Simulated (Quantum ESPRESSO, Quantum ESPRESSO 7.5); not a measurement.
# BAs, zinc blende or diamond type, strained in the (001) plane: a series in biaxial strain in the plane

Wanted: a table for BAs, zinc blende or diamond type, strained in the (001) plane against biaxial strain in the plane, and what can be fitted to it.

Calculated with Quantum ESPRESSO 7.5; plane-wave DFT, PBE, GBRV ultrasoft pseudopotentials.

Most raw output is cut from this account.

**1. Set-up**

The structure is cubic, space group F-43m (No. 216). The conventional cell has a = 4.820 Å, b = 4.820 Å, c = 4.820 Å, α = 90.00°, β = 90.00°, γ = 90.00°. Nearest to B lie 4 As at 2.09 Å. Nearest to As lie 4 B at 2.09 Å. Farther neighbours are not listed.

Set-up: The cubic cell is relaxed first; each member is held at its strain in the plane while the axis along [001] relaxes. pwcond (ikind = 0) gives the complex bands along [001] at three points across. Fixed occupations.

Members -2, -1, 0, 1 and 2 took the same steps and show in the table alone.

**2. Variable-cell relaxation of the reference**

The bulk crystal is relaxed in cell and atoms; the members are built on its lattice constants.

ref.vc.in reads:

```
&control
  prefix = 'ref.vc'
  outdir = './out'
  pseudo_dir = './pseudo'
  nstep = 40
  forc_conv_thr = 0.001
  calculation = 'vc-relax'
/
&system
  ibrav = 0
  nat = 4
  ntyp = 2
  ecutwfc = 50
  ecutrho = 250
  occupations = 'fixed'
/
&electrons
  conv_thr = 1e-10
  mixing_beta = 0.6
  electron_maxstep = 120
/
&ions
/
&cell
  press_conv_thr = 0.2
/
ATOMIC_SPECIES
  B   10.8100  b_pbe_v1.4.uspp.F.UPF
  As  74.9216  as_pbe_v1.uspp.F.UPF
CELL_PARAMETERS angstrom
  3.40825468531916 0.00000000000000 0.00000000000000
  0.00000000000000 3.40825468531916 0.00000000000000
  0.00000000000000 0.00000000000000 4.82000000000000
ATOMIC_POSITIONS crystal
  B   0.000000000000 0.000000000000 0.000000000000
  As  0.500000000000 0.000000000000 0.250000000000
  B   0.500000000000 0.500000000000 0.500000000000
  As  0.000000000000 0.500000000000 0.750000000000
K_POINTS automatic
  8 8 6 0 0 0
```

Run with:

```sh
> OMP_NUM_THREADS=1 mpirun -n 4 pw.x -nk 4 -in ref.vc.in > ref.vc.out
```

Elapsed: 40 s, on 4 MPI ranks of Intel Xeon Platinum 8259CL at 2.50GHz (Skylake/Cascade Lake), shared host; peak memory 0.36 GiB.

Little changed from the start: no atom moved by 0.005 Å and no cell edge by 0.1 %.

 The last row is no step: it is a fresh SCF in the final cell with a new plane-wave basis, +0 meV from the row before.

This step gave:

```
free energy                    : -1269.8824 eV
valence top, on the run's zero : 8.300 eV
```

**3. Relaxing cell and ions, -4 %**

What the set-up leaves free in this member is relaxed.

m0.relax.in reads:

```
&control
  prefix = 'm0.relax'
  outdir = './out'
  pseudo_dir = './pseudo'
  nstep = 40
  forc_conv_thr = 0.001
  calculation = 'vc-relax'
/
&system
  ibrav = 0
  nat = 4
  ntyp = 2
  ecutwfc = 50
  ecutrho = 250
  occupations = 'fixed'
/
&electrons
  conv_thr = 1e-10
  mixing_beta = 0.6
  electron_maxstep = 120
/
&ions
/
&cell
  cell_dofree = 'z'
  press_conv_thr = 0.3
/
ATOMIC_SPECIES
  B   10.8100  b_pbe_v1.4.uspp.F.UPF
  As  74.9216  as_pbe_v1.uspp.F.UPF
CELL_PARAMETERS angstrom
  3.27122302944000 0.00000000000000 0.00000000000000
  0.00000000000000 3.27122302944000 0.00000000000000
  0.00000000000000 0.00000000000000 4.81829167200000
ATOMIC_POSITIONS crystal
  B   0.000000000000 0.000000000000 0.000000000000
  As  0.500000000000 0.000000000000 0.250000321600
  B   0.500000000000 0.500000000000 0.500000000000
  As  0.000000000000 0.500000000000 0.749999678400
K_POINTS automatic
  8 8 6 0 0 0
```

Run with:

```sh
> OMP_NUM_THREADS=1 mpirun -n 4 pw.x -nk 4 -in m0.relax.in > m0.relax.out
```

Wall time 46 s (4 MPI ranks); peak memory 0.35 GiB; 3 min of CPU time.

Relaxation path:

```
step  energy less that of the first step (eV)  largest force (eV/Å)  volume (Å³)
   1                                   0.0000                0.0000        51.56
   2                                  -0.0161                0.0000        52.12
   3                                  -0.0199                0.0000        52.55
   4                                  -0.0199                0.0000        52.56
   5                                  -0.0203                0.0000        52.56
```

```
conventional cell, symmetrised  before  after  change
                         a (Å)   3.271  3.271  -0.0 %
                         b (Å)   3.271  3.271  -0.0 %
                         c (Å)   4.818  4.912  +1.9 %
              volume (Å³/atom)   12.89  13.14  +1.9 %
```

The relaxed structure:

```xyz
4
Lattice="3.2712 0.0000 0.0000 0.0000 3.2712 0.0000 0.0000 0.0000 4.9116" Properties=species:S:1:pos:R:3 pbc="T T T"
B     0.0000    0.0000    0.0000
As    1.6356    0.0000    1.2279
B     1.6356    1.6356    2.4558
As    0.0000    1.6356    3.6837
```

 The last row is no step: it is a fresh SCF in the final cell with a new plane-wave basis, -0 meV from the row before.

This step gave:

* free energy: -1269.6970 eV
* valence top, on the run's zero: 9.361 eV

**4. SCF with pw.x, -4 %**

The self-consistent run of this member.

m0.scf.in reads:

```
&control
  prefix = 'm0.scf'
  outdir = './out'
  pseudo_dir = './pseudo'
  calculation = 'scf'
  tprnfor = .true.
/
&system
  ibrav = 0
  nat = 4
  ntyp = 2
  ecutwfc = 40
  ecutrho = 200
  occupations = 'fixed'
  nbnd = 12
/
&electrons
  conv_thr = 1e-09
  mixing_beta = 0.6
  electron_maxstep = 120
/
ATOMIC_SPECIES
  B   10.8100  b_pbe_v1.4.uspp.F.UPF
  As  74.9216  as_pbe_v1.uspp.F.UPF
CELL_PARAMETERS angstrom
  3.27122302900000 0.00000000000000 0.00000000000000
  0.00000000000000 3.27122302900000 0.00000000000000
  0.00000000000000 0.00000000000000 4.91164007700000
ATOMIC_POSITIONS crystal
  B   0.000000000000 0.000000000000 0.000000000000
  As  0.500000000000 0.000000000000 0.249999846500
  B   0.500000000000 0.500000000000 0.500000000000
  As  0.000000000000 0.500000000000 0.750000153500
K_POINTS automatic
  8 8 6 0 0 0
```

Run with:

```sh
> OMP_NUM_THREADS=1 mpirun -n 4 pw.x -nk 4 -in m0.scf.in > m0.scf.out
```

Run time: 5.9 s. Hardware: 4 MPI ranks; peak memory 0.29 GiB.

Numbers from this step:

- free energy: -1269.6913 eV
- valence top, on the run's zero: 9.362 eV
- conduction bottom, on the run's zero: 10.06 eV
- gap by band count: 0.6983 eV

**5. Complex band structure, -4 %**

pwcond with ikind = 0 solves for the decaying states at each energy.

m0.cbs.in reads:

```
&inputcond
  outdir = './out'
  prefixl = 'm0.scf'
  band_file = 'm0.cbs'
  ikind = 0
  ewind = 4.0
  epsproj = 1e-05
  nz1 = 7
  energy0 = 3.5
  denergy = -0.1
/
3
  0.00000000 0.00000000 1.00000000
  0.50000000 0.00000000 1.00000000
  0.50000000 0.50000000 1.00000000
46
```

Run with:

```sh
> OMP_NUM_THREADS=1 mpirun -n 4 pwcond.x -in m0.cbs.in > m0.cbs.out
```

The job ended after 88 s (4 MPI ranks; peak memory 0.27 GiB).

K across = (0, 0) in the cell's reciprocal vectors; values within 0.0025 1/Å of each other count once, columns are sorted by size at each energy, a dash where no further value was kept. Im kz of the slowest decaying states against energy, zero at the highest filled level of the SCF mesh:

```
energy (eV)  decay 1 (Å⁻¹)  decay 2 (Å⁻¹)  decay 3 (Å⁻¹)
      -1.00          0.848           1.82           2.04
      -0.80          0.813           1.81           2.02
      -0.60          0.047          0.777           1.80
      -0.40          0.116          0.739           1.78
      -0.10           0.17          0.679           1.76
       0.00          0.009          0.184          0.657
       0.10          0.073          0.196          0.635
       0.30           0.12          0.217          0.587
       0.50          0.148          0.234          0.536
       0.70          0.166          0.249          0.478
       0.90          0.179          0.262          0.412
       1.10          0.187          0.273          0.333
       1.40          0.146          0.192          0.287
       1.60           0.19          0.294           1.65
       1.80          0.186            0.3           1.63
       2.00          0.178          0.305           1.62
       2.20          0.167          0.309           1.60
       2.40          0.151          0.312           1.59
       2.60          0.129          0.314           1.57
       2.90          0.074          0.318           1.55
       3.10          0.321           1.54           1.73
       3.30          0.326           1.52           1.72
       3.50          0.089          0.333           1.51
```

K across = (1/2, 0) in the cell's reciprocal vectors; values within 0.0025 1/Å of each other count once, columns are sorted by size at each energy, a dash where no further value was kept. The Im kz of the slowest decaying states by energy, zero at the highest filled level of the SCF mesh:

```
energy (eV)  decay 1 (Å⁻¹)  decay 2 (Å⁻¹)  decay 3 (Å⁻¹)
      -1.00          0.224          0.589           1.25
      -0.80          0.231           0.62           1.23
      -0.70          0.234          0.631           1.21
      -0.50          0.239          0.648           1.19
      -0.40          0.241          0.655           1.18
      -0.20          0.243          0.664           1.15
      -0.10          0.244          0.668           1.14
       0.00          0.244           0.67           1.13
       0.10          0.244          0.672           1.11
       0.20          0.243          0.673            1.1
       0.40          0.241          0.673           1.07
       0.60          0.237          0.671           1.05
       0.70          0.234          0.669           1.03
       0.90          0.228          0.665           1.00
       1.00          0.224          0.662          0.989
       1.20          0.214          0.654           0.96
       1.30          0.209           0.65          0.944
       1.50          0.195          0.641          0.913
       1.60          0.188          0.635          0.897
       1.80          0.169          0.624          0.864
       1.90          0.158          0.617          0.847
       2.10           0.13          0.604          0.811
       2.30           0.09          0.589          0.774
       2.40          0.058           0.58          0.754
       2.60          0.563          0.713           2.03
       2.70          0.554          0.692           2.02
       2.90          0.534          0.645           2.01
       3.00          0.523           0.62           2.00
       3.20            0.5          0.566           1.98
       3.30          0.488          0.535           1.98
       3.50          0.461          0.466           1.96
```

K across = (1/2, 1/2) in the cell's reciprocal vectors; values within 0.0025 1/Å of each other count once, columns are sorted by size at each energy, a dash where no further value was kept. Table of Im kz of the slowest decaying states by energy, zero at the highest filled level of the SCF mesh:

```
energy (eV)  decay 1 (Å⁻¹)  decay 2 (Å⁻¹)  decay 3 (Å⁻¹)
      -1.00          0.299          0.308           2.23
      -0.80          0.288          0.297           2.22
      -0.70          0.282          0.291           2.21
      -0.50          0.269          0.278           2.20
      -0.40          0.261          0.271           2.19
      -0.20          0.244          0.254           2.18
      -0.10          0.235          0.244           2.17
       0.00          0.225          0.234           2.17
       0.10          0.214          0.223           2.16
       0.20          0.203          0.212           2.15
       0.40          0.176          0.184           2.14
       0.60          0.141          0.149           2.13
       0.70           0.12          0.128           2.12
       0.90          0.052          0.061           2.11
       1.00            2.1           2.15           2.44
       1.20           2.09           2.14           2.43
       1.30           2.08           2.13           2.42
       1.50           2.06           2.12           2.42
       1.60           2.06           2.12           2.41
       1.80           2.04           2.10           2.40
       1.90           2.04            2.1           2.40
       2.10           2.02           2.09           2.39
       2.30           2.01           2.08           2.38
       2.40           2.00           2.07           2.37
       2.60           1.99           2.06           2.36
       2.70           1.98           2.06           2.36
       2.90           1.96           2.04           2.35
       3.00           1.96           2.04           2.34
       3.20           1.94           2.03           2.33
       3.30           1.93           2.02           2.33
       3.50           1.92           2.01           2.32
```

**6. Variable-cell relaxation, -3 %**

m1.relax.in reads:

```
&control
  prefix = 'm1.relax'
  outdir = './out'
  pseudo_dir = './pseudo'
  nstep = 40
  forc_conv_thr = 0.001
  calculation = 'vc-relax'
/
&system
  ibrav = 0
  nat = 4
  ntyp = 2
  ecutwfc = 50
  ecutrho = 250
  occupations = 'fixed'
/
&electrons
  conv_thr = 1e-10
  mixing_beta = 0.6
  electron_maxstep = 120
/
&ions
/
&cell
  cell_dofree = 'z'
  press_conv_thr = 0.3
/
ATOMIC_SPECIES
  B   10.8100  b_pbe_v1.4.uspp.F.UPF
  As  74.9216  as_pbe_v1.uspp.F.UPF
CELL_PARAMETERS angstrom
  3.30529826933000 0.00000000000000 0.00000000000000
  0.00000000000000 3.30529826933000 0.00000000000000
  0.00000000000000 0.00000000000000 4.81829167200000
ATOMIC_POSITIONS crystal
  B   0.000000000000 0.000000000000 0.000000000000
  As  0.500000000000 0.000000000000 0.250000321600
  B   0.500000000000 0.500000000000 0.500000000000
  As  0.000000000000 0.500000000000 0.749999678400
K_POINTS automatic
  8 8 6 0 0 0
```

Run with:

```sh
> OMP_NUM_THREADS=1 mpirun -n 4 pw.x -nk 4 -in m1.relax.in > m1.relax.out
```

Wall time 45 s (4 MPI ranks); peak memory 0.35 GiB; 3 min of CPU time.

Step by step:

```
step  energy less that of the first step (eV)  largest force (eV/Å)  volume (Å³)
   1                                   0.0000                0.0000        52.64
   2                                  -0.0085                0.0000        53.05
   3                                  -0.0108                0.0000        53.40
   4                                  -0.0108                0.0000        53.40
   5                                  -0.0111                0.0000        53.40
```

```
conventional cell, symmetrised  before  after  change
                         a (Å)   3.305  3.305  -0.0 %
                         b (Å)   3.305  3.305  -0.0 %
                         c (Å)   4.818  4.888  +1.5 %
              volume (Å³/atom)   13.16  13.35  +1.5 %
```

Final coordinates:

```xyz
4
Lattice="3.3053 0.0000 0.0000 0.0000 3.3053 0.0000 0.0000 0.0000 4.8882" Properties=species:S:1:pos:R:3 pbc="T T T"
B     0.0000    0.0000    0.0000
As    1.6526    0.0000    1.2220
B     1.6526    1.6526    2.4441
As    0.0000    1.6526    3.6661
```

 The last row is no step: it is a fresh SCF in the final cell with a new plane-wave basis, -0 meV from the row before.

This step gave:

| Property | Result |
| --- | --- |
| free energy | -1269.7800 eV |
| valence top, on the run's zero | 9.081 eV |

**7. SCF with pw.x, -3 %**

m1.scf.in reads:

```
&control
  prefix = 'm1.scf'
  outdir = './out'
  pseudo_dir = './pseudo'
  calculation = 'scf'
  tprnfor = .true.
/
&system
  ibrav = 0
  nat = 4
  ntyp = 2
  ecutwfc = 40
  ecutrho = 200
  occupations = 'fixed'
  nbnd = 12
/
&electrons
  conv_thr = 1e-09
  mixing_beta = 0.6
  electron_maxstep = 120
/
ATOMIC_SPECIES
  B   10.8100  b_pbe_v1.4.uspp.F.UPF
  As  74.9216  as_pbe_v1.uspp.F.UPF
CELL_PARAMETERS angstrom
  3.30529826900000 0.00000000000000 0.00000000000000
  0.00000000000000 3.30529826900000 0.00000000000000
  0.00000000000000 0.00000000000000 4.88818114200000
ATOMIC_POSITIONS crystal
  B   0.000000000000 0.000000000000 0.000000000000
  As  0.500000000000 0.000000000000 0.250000034600
  B   0.500000000000 0.500000000000 0.500000000000
  As  0.000000000000 0.500000000000 0.749999965400
K_POINTS automatic
  8 8 6 0 0 0
```

Run with:

```sh
> OMP_NUM_THREADS=1 mpirun -n 4 pw.x -nk 4 -in m1.scf.in > m1.scf.out
```

It took 6 s on 4 MPI ranks; peak memory 0.3 GiB; 23 s of CPU time.

This step gave:

- free energy: -1269.7747 eV
- valence top, on the run's zero: 9.082 eV
- conduction bottom, on the run's zero: 9.916 eV
- gap by band count: 0.8343 eV

**8. Complex band structure, -3 %**

m1.cbs.in is the input of step 5 with these lines changed:

```diff
@@ -2,4 +2,4 @@
   outdir = './out'
-  prefixl = 'm0.scf'
-  band_file = 'm0.cbs'
+  prefixl = 'm1.scf'
+  band_file = 'm1.cbs'
   ikind = 0
```

Run with:

```sh
> OMP_NUM_THREADS=1 mpirun -n 4 pwcond.x -in m1.cbs.in > m1.cbs.out
```

The job ended after 87 s (4 MPI ranks; peak memory 0.27 GiB).

K across = (0, 0) in the cell's reciprocal vectors; values within 0.0025 1/Å of each other count once, columns are sorted by size at each energy, a dash where no further value was kept. The Im kz of the slowest decaying states by energy, zero at the highest filled level of the SCF mesh:

```
energy (eV)  decay 1 (Å⁻¹)  decay 2 (Å⁻¹)  decay 3 (Å⁻¹)
      -1.00          0.831           1.80           2.02
      -0.90          0.813           1.79           2.01
      -0.80          0.796           1.79           2.01
      -0.60          0.759           1.77           1.99
      -0.50           0.74           1.77           1.99
      -0.40          0.061          0.721           1.76
      -0.30          0.097          0.701           1.75
      -0.10          0.141          0.659           1.74
       0.00          0.009          0.158          0.637
       0.10          0.074          0.173          0.615
       0.20          0.102          0.186          0.591
       0.30          0.122          0.197          0.566
       0.50          0.151          0.217          0.513
       0.60          0.161          0.226          0.484
       0.70           0.17          0.234          0.454
       0.80          0.177          0.242          0.421
       0.90          0.183          0.248          0.385
       1.10          0.191           0.26          0.299
       1.20          0.194          0.245          0.266
       1.30          0.175          0.196          0.271
       1.40          0.029          0.197          0.275
       1.60          0.196          0.283           1.62
       1.70          0.194          0.286           1.61
       1.80          0.192          0.289           1.61
       1.90          0.189          0.292            1.6
       2.00          0.185          0.294           1.59
       2.20          0.174          0.299           1.58
       2.30          0.167            0.3           1.57
       2.40          0.159          0.302           1.56
       2.50           0.15          0.303           1.56
       2.60          0.139          0.305           1.55
       2.80           0.11          0.307           1.53
       2.90           0.09          0.308           1.53
       3.00          0.063           0.31           1.52
       3.10          0.312           1.51           1.71
       3.30          0.317           1.50           1.70
       3.40          0.049          0.321           1.49
       3.50          0.103          0.325           1.48
```

[end of part 1 of 2]

[Logs are printed without paths, hosts, clocks, repeated set-up lines and the standing remarks that a program may print on its own settings, such as how far it seeks lower states.]

[Hosts, paths, dates, database ids (printed as entryN), source tags and the programs' standing remarks are cut or masked in the printed files.]

[Maps of the electrostatic potential energy from the unnamed code leave out the sawtooth potential of an applied field or a dipole correction, so their vacuum need not be flat; planar profiles and work functions include it.]
